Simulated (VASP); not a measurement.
**HfO2: cell size and functional**

Aim: relax HfO2 at several levels of theory and compare the cells. The starting structure is a measured crystal structure from the Crystallography Open Database. The first relaxation on each setting starts from this cell expanded by 3 % in volume.

Program: VASP 6.6.1. Level of theory: Kohn-Sham DFT with plane waves and PAW; LDA, PBE, PBEsol + D3(BJ), r2SCAN and r2SCAN + rVV10. Results are calculated unless marked as measured.

**1. The structure**

The structure is monoclinic, space group P2_1/c (No. 14). The conventional cell has a = 5.116 Å, b = 5.172 Å, c = 5.295 Å, α = 90.00°, β = 99.18°, γ = 90.00°. Nearest to Hf lie 7 O at 2.03 to 2.25 Å. Nearest to O lie 4 Hf at 2.16 to 2.25 Å. Nearest to O lie 3 Hf at 2.03 to 2.17 Å. Farther neighbours and most contacts between anions are not listed.

As a file:

```cif
data_structure
_symmetry_space_group_name_H-M 'P2_1/c'
_symmetry_Int_Tables_number 14
_cell_length_a 5.1156
_cell_length_b 5.1722
_cell_length_c 5.2948
_cell_angle_alpha 90.000
_cell_angle_beta 99.180
_cell_angle_gamma 90.000
_cell_volume 138.30
loop_
_atom_site_label
_atom_site_type_symbol
_atom_site_symmetry_multiplicity
_atom_site_Wyckoff_symbol
_atom_site_fract_x
_atom_site_fract_y
_atom_site_fract_z
_atom_site_occupancy
Hf1 Hf 4 e 0.27590 0.45880 0.70780 1
O1 O 4 e 0.44600 0.75200 0.98800 1
O2 O 4 e 0.07300 0.15400 0.83200 1
```

**2. Relaxation with LDA**

LDA, the lowest rung, knows the local density alone. This run starts from the cell of an earlier relaxation, which isn't shown; the restart sets up the plane waves anew.

File INCAR:

```
SYSTEM = HfO2
PREC = Accurate
ENCUT = 520
EDIFF = 1E-06
NELM = 100
ISMEAR = 0
SIGMA = 0.03
LREAL = .FALSE.
ALGO = Normal
GGA = CA
NBANDS = 56
LASPH = .TRUE.
LORBIT = 11
LWAVE = .FALSE.
LCHARG = .FALSE.
KPAR = 8
NCORE = 2
IBRION = 2
NSW = 50
ISIF = 3
EDIFFG = -0.006
```

File POSCAR:

```
HfO2
1.0
    5.0331396823      0.0000000000     -0.0166327781
    0.0000000000      5.1255333507      0.0000000000
   -0.8480976707      0.0000000000      5.1238536744
Hf O
4 8
Direct
    0.2778981538      0.4574762163      0.7078901516
    0.7221018462      0.9574762163      0.7921098484
    0.7221018462      0.5425237837      0.2921098484
    0.2778981538      0.0425237837      0.2078901516
    0.4462814587      0.7413899520      0.9819953822
    0.5537185413      0.2413899520      0.5180046178
    0.5537185413      0.2586100480      0.0180046178
    0.4462814587      0.7586100480      0.4819953822
    0.0731613286      0.1585916133      0.8371018923
    0.9268386714      0.6585916133      0.6628981077
    0.9268386714      0.8414083867      0.1628981077
    0.0731613286      0.3414083867      0.3371018923
```

File KPOINTS:

```
Automatic mesh
0
Gamma
4 4 4
0 0 0
```

Potentials, in the order of the species: Hf_pv and O (LDA family, release 64).

Started as:

```sh
> mpirun -np 16 vasp_std
```

The program printed:

```text
[banner, memory and clock lines left out]
running   16 mpi-ranks, on    1 nodes
 distrk:  each k-point on    2 cores,    8 groups
 distr:  one band on    2 cores,    1 groups

 POSCAR found type information on POSCAR HfO
 POSCAR found :  2 types and      12 ions
 LDA part: xc-table for (Slater(with rela. corr.)+CA(PZ))
 , standard interpolation
 POSCAR, INCAR and KPOINTS ok, starting setup
 FFT: planning ... GRIDC
 FFT: planning ... GRID_SOFT
 FFT: planning ... GRID
 WAVECAR not read
 entering main loop
       N       E                     dE             d eps       ncg     rms          rms(c)
DAV:   1     0.551626643176E+03    0.55163E+03   -0.50383E+04  3360   0.158E+03
DAV:   2    -0.120089505207E+03   -0.67172E+03   -0.65144E+03  4248   0.408E+02
DAV:   3    -0.153448496940E+03   -0.33359E+02   -0.33223E+02  3944   0.828E+01
DAV:   4    -0.153870760614E+03   -0.42226E+00   -0.42161E+00  4208   0.101E+01
DAV:   5    -0.153877145070E+03   -0.63845E-02   -0.63828E-02  4016   0.116E+00    0.121E+02
DAV:   6    -0.133631697088E+03    0.20245E+02   -0.10554E+02  3728   0.414E+01    0.997E+01
DAV:   7    -0.133100672771E+03    0.53102E+00   -0.55997E+00  4104   0.115E+01    0.519E+01
DAV:   8    -0.133002119421E+03    0.98553E-01   -0.35283E-01  3880   0.316E+00    0.870E+00
DAV:   9    -0.132974049413E+03    0.28070E-01   -0.11849E-01  3832   0.181E+00    0.428E+00
DAV:  10    -0.132971900212E+03    0.21492E-02   -0.11612E-02  4136   0.521E-01    0.612E-01
DAV:  11    -0.132971909287E+03   -0.90747E-05   -0.14116E-03  4056   0.204E-01    0.323E-01
DAV:  12    -0.132971941230E+03   -0.31943E-04   -0.35810E-04  3920   0.927E-02    0.244E-01
DAV:  13    -0.132971917022E+03    0.24208E-04   -0.12940E-04  3840   0.497E-02    0.179E-02
DAV:  14    -0.132971916686E+03    0.33650E-06   -0.12821E-05  4208   0.177E-02    0.382E-02
DAV:  15    -0.132971916741E+03   -0.55128E-07   -0.13761E-06  2408   0.559E-03
   1 F= -.13297192E+03 E0= -.13297192E+03  d E =-.132972E+03
 curvature:   0.00 expect dE= 0.000E+00 dE for cont linesearch  0.000E+00
 trial: gam= 0.00000 g(F)=  0.371E-05 g(S)=  0.461E-04 ort = 0.000E+00 (trialstep = 0.100E+01)
 search vector abs. value=  0.498E-04
 bond charge predicted
       N       E                     dE             d eps       ncg     rms          rms(c)
DAV:   1    -0.132972136857E+03   -0.22017E-03   -0.70099E-03  3608   0.435E-01    0.312E-01
DAV:   2    -0.132971947865E+03    0.18899E-03   -0.94385E-04  3824   0.132E-01    0.742E-02
DAV:   3    -0.132971916251E+03    0.31614E-04   -0.39114E-05  3768   0.345E-02    0.415E-02
DAV:   4    -0.132971908971E+03    0.72802E-05   -0.23616E-05  3912   0.232E-02    0.370E-02
DAV:   5    -0.132971909134E+03   -0.16379E-06   -0.13967E-06  2680   0.510E-03
   2 F= -.13297191E+03 E0= -.13297191E+03  d E =0.760681E-05
 trial-energy change:    0.000008  1 .order    0.000006   -0.000050    0.000062
 step:   0.4441(harm=  0.4441)  dis= 0.00006  next Energy=  -132.971928 (dE=-0.111E-04)
 bond charge predicted
       N       E                     dE             d eps       ncg     rms          rms(c)
DAV:   1    -0.132971988159E+03   -0.79189E-04   -0.20954E-03  3560   0.238E-01    0.147E-01
DAV:   2    -0.132971938850E+03    0.49309E-04   -0.25122E-04  3800   0.689E-02    0.360E-02
DAV:   3    -0.132971930614E+03    0.82359E-05   -0.92047E-06  3728   0.170E-02    0.175E-02
DAV:   4    -0.132971928400E+03    0.22141E-05   -0.67571E-06  3856   0.125E-02    0.171E-02
DAV:   5    -0.132971928439E+03   -0.38737E-07   -0.41607E-07  2136   0.286E-03
   3 F= -.13297193E+03 E0= -.13297193E+03  d E =-.116979E-04
 curvature:  -0.22 expect dE=-0.185E-05 dE for cont linesearch -0.265E-06
 trial: gam= 0.00000 g(F)=  0.360E-05 g(S)=  0.475E-05 ort =-0.771E-05 (trialstep = 0.889E+00)
 search vector abs. value=  0.835E-05
 reached required accuracy - stopping structural energy minimisation
```

Run time: 38 s. Hardware: 16 MPI ranks of Intel Xeon Platinum 8259CL at 2.50GHz (Skylake/Cascade Lake), shared host; peak memory 3.9 GiB; 8 min of CPU time.

The logs omit lines about the potential files and the build; timing stands in the text.

From OUTCAR (step 2):

```text
ion  position               nearest neighbor table
   1  0.278  0.457  0.708-   9 2.02  10 2.03   5 2.11  12 2.11   6 2.14   8 2.19   7 2.19   3 3.27
                             4 3.36   4 3.36   2 3.38   2 3.38   3 3.39   3 3.48   2 3.87   2 3.87
   2  0.722  0.957  0.792-  10 2.02   9 2.03   6 2.11  11 2.11   5 2.14   7 2.19   8 2.19   4 3.27
                             3 3.36   3 3.36   1 3.38   1 3.38   4 3.39   4 3.48   1 3.87   1 3.87
   3  0.722  0.543  0.292-  11 2.02  12 2.03   7 2.11  10 2.11   8 2.14   6 2.19   5 2.19   1 3.27
                             2 3.36   2 3.36   4 3.38   4 3.38   1 3.39   1 3.48   4 3.87   4 3.87
   4  0.278  0.043  0.208-  12 2.02  11 2.03   8 2.11   9 2.11   7 2.14   5 2.19   6 2.19   2 3.27
                             1 3.36   1 3.36   3 3.38   3 3.38   2 3.39   2 3.48   3 3.87   3 3.87
   5  0.446  0.741  0.982-   1 2.11   2 2.14   4 2.19   3 2.19
   6  0.554  0.241  0.518-   2 2.11   1 2.14   3 2.19   4 2.19
   7  0.554  0.259  0.018-   3 2.11   4 2.14   2 2.19   1 2.19
   8  0.446  0.759  0.482-   4 2.11   3 2.14   1 2.19   2 2.19
   9  0.073  0.159  0.837-   1 2.02   2 2.03   4 2.11
  10  0.927  0.659  0.663-   2 2.02   1 2.03   3 2.11
  11  0.927  0.841  0.163-   3 2.02   4 2.03   2 2.11
  12  0.073  0.341  0.337-   4 2.02   3 2.03   1 2.11

  LATTYP: Found a simple monoclinic cell.
 ALAT       =     5.0331671650
 B/A-ratio  =     1.0183515037
 C/A-ratio  =     1.0318687211
 COS(beta)  =    -0.1665570842

 Subroutine GETGRP returns: Found  4 space group operations
 (whereof  2 operations were pure point group operations)

The static configuration has the point symmetry S_2 .
 The point group associated with its full space group is C_2h.

 Found     30 irreducible k-points:

   k-points           NKPTS =     30   k-points in BZ     NKDIM =     30   number of bands    NBANDS=     56

   dimension x,y,z NGX =    40 NGY =   40 NGZ =   40
   dimension x,y,z NGXF=    80 NGYF=   80 NGZF=   80

   ENCUT  =  520.0 eV  38.22 Ry    6.18 a.u.   9.36  9.53  9.66*2*pi/ulx,y,z

   NELECT =      88.0000    total number of electrons

 k-points in reciprocal lattice and weights: Automatic mesh
   0.00000000  0.00000000  0.00000000       0.016
   0.25000000  0.00000000  0.00000000       0.031
   0.50000000  0.00000000  0.00000000       0.016
   0.00000000  0.25000000  0.00000000       0.031
   0.25000000  0.25000000  0.00000000       0.062
   0.50000000  0.25000000  0.00000000       0.031
   0.00000000  0.50000000  0.00000000       0.016
   0.25000000  0.50000000  0.00000000       0.031
   0.50000000  0.50000000  0.00000000       0.016
[...]
0.25000000  0.50000000  0.50000000       0.031
   0.50000000  0.50000000  0.50000000       0.016

 average (electrostatic) potential at core
       1 -37.5386       2 -37.5386       3 -37.5386       4 -37.5386       5 -71.4747
       6 -71.4747       7 -71.4747       8 -71.4747       9 -70.9960      10 -70.9960
      11 -70.9960      12 -70.9960

 E-fermi :   3.3702

 k-point     1 :       0.0000    0.0000    0.0000
  band No.  band energies     occupation
    ...
     40       2.1687      2.00000
     41       2.5584      2.00000
     42       2.7283      2.00000
     43       3.0440      2.00000
     44       3.2279      2.00000
     45       7.6179      0.00000
     46       8.3613      0.00000
     47       8.4555      0.00000
     48       8.7529      0.00000
     49       8.9677      0.00000
    ...

 k-point     2 :       0.2500    0.0000    0.0000
  band No.  band energies     occupation
    ...
     40       2.2699      2.00000
     41       2.4769      2.00000
     42       2.6168      2.00000
     43       2.7129      2.00000
     44       3.1772      2.00000
     45       7.5657      0.00000
     46       7.9622      0.00000
     47       8.4616      0.00000
     48       8.6031      0.00000
     49       9.1910      0.00000
    ...

 k-point     3 :       0.5000    0.0000    0.0000
  band No.  band energies     occupation
    ...
     40       2.2427      2.00000
     41       2.4852      2.00000
     42       2.5664      2.00000
     43       2.8202      2.00000
     44       3.1250      2.00000
     45       7.1568      0.00000
     46       8.3454      0.00000
     47       8.5376      0.00000
     48       8.5500      0.00000
     49       9.0600      0.00000
    ...

  Total       -0.0207445     -0.0264646     -0.0028271      0.0000000      0.0000000     -0.0046204
  in kB       -0.2514994     -0.3208487     -0.0342755      0.0000000      0.0000000     -0.0560167
  external PRESSURE =      -0.2022079 kB  Pullay stress =       0.0000000 kB

  energy-cutoff  :      520.00
  volume of cell :      132.15
      direct lattice vectors                 reciprocal lattice vectors
     5.033619032  0.000000000 -0.016610522     0.198772781  0.000000000  0.032898153
     0.000000000  5.125935211  0.000000000     0.000000000  0.195086352  0.000000000
    -0.848153335  0.000000000  5.124597675     0.000644289  0.000000000  0.195243904

 POSITION                                       TOTAL-FORCE (eV/Angst)
 -----------------------------------------------------------------------------------
      0.79843      2.34498      3.62307        -0.001935     -0.001031      0.000120
      2.96296      4.90795      4.04722         0.001935     -0.001031     -0.000120
      3.38703      2.78096      1.48492         0.001935      0.001031     -0.000120
      1.22251      0.21799      1.06077        -0.001935      0.001031      0.000120
      1.41349      3.80038      5.02488        -0.000264      0.001573     -0.002084
      2.34790      1.23741      2.64541         0.000264      0.001573      0.002084
      2.77198      1.32556      0.08311         0.000264     -0.001573      0.002084
      1.83756      3.88852      2.46258        -0.000264     -0.001573     -0.002084
     -0.34172      0.81294      4.28862         0.000248      0.000581      0.002559
      4.10311      3.37591      3.38167        -0.000248      0.000581     -0.002559
      4.52719      4.31300      0.81937        -0.000248     -0.000581     -0.002559
      0.08236      1.75003      1.72632         0.000248     -0.000581      0.002559
 -----------------------------------------------------------------------------------
    total drift:                               -0.000000      0.000000      0.000000

  FREE ENERGIE OF THE ION-ELECTRON SYSTEM (eV)
  ---------------------------------------------------
  free  energy   TOTEN  =      -132.9719284391 eV

  energy  without entropy=     -132.9719284391  energy(sigma->0) =     -132.97192844

 reached required accuracy - stopping structural energy minimisation

 total charge
# of ion       s       p       d       tot
------------------------------------------
    1        0.331   6.701   1.585   8.617
    2        0.331   6.701   1.585   8.617
    3        0.331   6.701   1.585   8.617
    4        0.331   6.701   1.585   8.617
    5        1.548   3.548   0.000   5.096
    6        1.548   3.548   0.000   5.096
    7        1.548   3.548   0.000   5.096
    8        1.548   3.548   0.000   5.096
    9        1.554   3.550   0.000   5.103
   10        1.554   3.550   0.000   5.103
   11        1.554   3.550   0.000   5.103
   12        1.554   3.550   0.000   5.103
--------------------------------------------------
tot         13.732  55.194   6.338  75.264

[... 3 further parts left out ...]
```

The run keeps the 4 symmetry operations of its start, so it cannot find a distortion of lower symmetry.

With LDA the relaxed cell holds 11.013 Å³ an atom, -4.45 % against the measured cell, with a = 5.034 Å, b = 5.126 Å and c = 5.194 Å.

**3. Relaxation with PBE**

PBE, the usual starting point, adds the gradient of the density. This run starts from the cell of an earlier relaxation, which isn't shown; the restart sets up the plane waves anew.

INCAR, as its differences from that of step 2:

```diff
@@ -9,3 +9,3 @@
 ALGO = Normal
-GGA = CA
+GGA = PE
 NBANDS = 56
```

File POSCAR:

```
HfO2
1.0
    5.1408683262      0.0000000000     -0.0229385429
    0.0000000000      5.1899556002      0.0000000000
   -0.8722317828      0.0000000000      5.2544615790
Hf O
4 8
Direct
    0.2758293097      0.4573525318      0.7079394310
    0.7241706903      0.9573525318      0.7920605690
    0.7241706903      0.5426474682      0.2920605690
    0.2758293097      0.0426474682      0.2079394310
    0.4490601782      0.7428021556      0.9771757097
    0.5509398218      0.2428021556      0.5228242903
    0.5509398218      0.2571978444      0.0228242903
    0.4490601782      0.7571978444      0.4771757097
    0.0671775599      0.1713852008      0.8483040060
    0.9328224401      0.6713852008      0.6516959940
    0.9328224401      0.8286147992      0.1516959940
    0.0671775599      0.3286147992      0.3483040060
```

KPOINTS is that of step 2.

PAW data sets: Hf_pv and O (PBE family, release 64).

Started as:

```sh
> mpirun -np 16 vasp_std
```

The program printed:

```text
[banner, memory and clock lines left out]
running   16 mpi-ranks, on    1 nodes
[...]
LDA part: xc-table for (Slater+PW92), standard interpolation
 POSCAR, INCAR and KPOINTS ok, starting setup
[...]
entering main loop
       N       E                     dE             d eps       ncg     rms          rms(c)
DAV:   1     0.566523944440E+03    0.56652E+03   -0.50300E+04  3360   0.157E+03
DAV:   2    -0.108284531891E+03   -0.67481E+03   -0.65445E+03  4208   0.406E+02
DAV:   3    -0.143409559825E+03   -0.35125E+02   -0.34981E+02  3920   0.843E+01
DAV:   4    -0.143886745141E+03   -0.47719E+00   -0.47627E+00  4232   0.107E+01
[...]
DAV:  14    -0.122071229404E+03   -0.46595E-05   -0.21655E-05  4320   0.235E-02    0.558E-02
DAV:  15    -0.122071231144E+03   -0.17400E-05   -0.23959E-06  3176   0.732E-03    0.827E-03
DAV:  16    -0.122071230912E+03    0.23280E-06   -0.27922E-07  2376   0.263E-03
   1 F= -.12207123E+03 E0= -.12207123E+03  d E =-.122071E+03
[...]
reached required accuracy - stopping structural energy minimisation
```

It took 29 s on 16 MPI ranks; peak memory 4.1 GiB; 6 min of CPU time.

Parts of OUTCAR (step 3):

```text
  Total       -0.0506943     -0.0623995     -0.0470251      0.0000000      0.0000000     -0.0155278
  in kB       -0.5797798     -0.7136503     -0.5378163      0.0000000      0.0000000     -0.1775886
  external PRESSURE =      -0.6104155 kB  Pullay stress =       0.0000000 kB

 POSITION                                       TOTAL-FORCE (eV/Angst)
 -----------------------------------------------------------------------------------
      0.80051      2.37364      3.71351        -0.000784     -0.002598     -0.001899
      3.03201      4.96862      4.14524         0.000784     -0.002598      0.001899
      3.46812      2.81632      1.51801         0.000784      0.002598      0.001899
      1.23663      0.22134      1.08628        -0.000784      0.002598     -0.001899
      1.45624      3.85511      5.12423        -0.000610      0.000328      0.003451
      2.37629      1.26013      2.73452         0.000610      0.000328     -0.003451
      2.81240      1.33485      0.10729         0.000610     -0.000328     -0.003451
      1.89235      3.92982      2.49700        -0.000610     -0.000328      0.003451
     -0.39457      0.88948      4.45584        -0.002319     -0.003469      0.001295
      4.22709      3.48446      3.40291         0.002319     -0.003469     -0.001295
      4.66320      4.30047      0.77568         0.002319      0.003469     -0.001295
      0.04155      1.70550      1.82861        -0.002319      0.003469      0.001295
 -----------------------------------------------------------------------------------
    total drift:                                0.000000      0.000000      0.000000

  FREE ENERGIE OF THE ION-ELECTRON SYSTEM (eV)
  ---------------------------------------------------
  free  energy   TOTEN  =      -122.0712309115 eV

  energy  without entropy=     -122.0712309115  energy(sigma->0) =     -122.07123091

[... 2 parts as in an earlier step ...]

[... 2 further parts left out ...]
[key lines of the parts left out:]
E-fermi :   3.1698
```

With PBE the relaxed cell holds 11.674 Å³ an atom, +1.29 % against the measured cell, with a = 5.141 Å, b = 5.190 Å and c = 5.326 Å. That is +6.01 % from LDA.

(Part 1 of 2 ends here.)

[Lines on the potential files, build, host, timing and source positions are cut from VASP's logs without a mark.]

[Logs are printed without paths, hosts, clocks, repeated set-up lines and the standing remarks that a program may print on its own settings, such as how far it seeks lower states.]

[Hosts, paths, dates, database ids (printed as entryN), source tags and the programs' standing remarks are cut or masked in the printed files.]
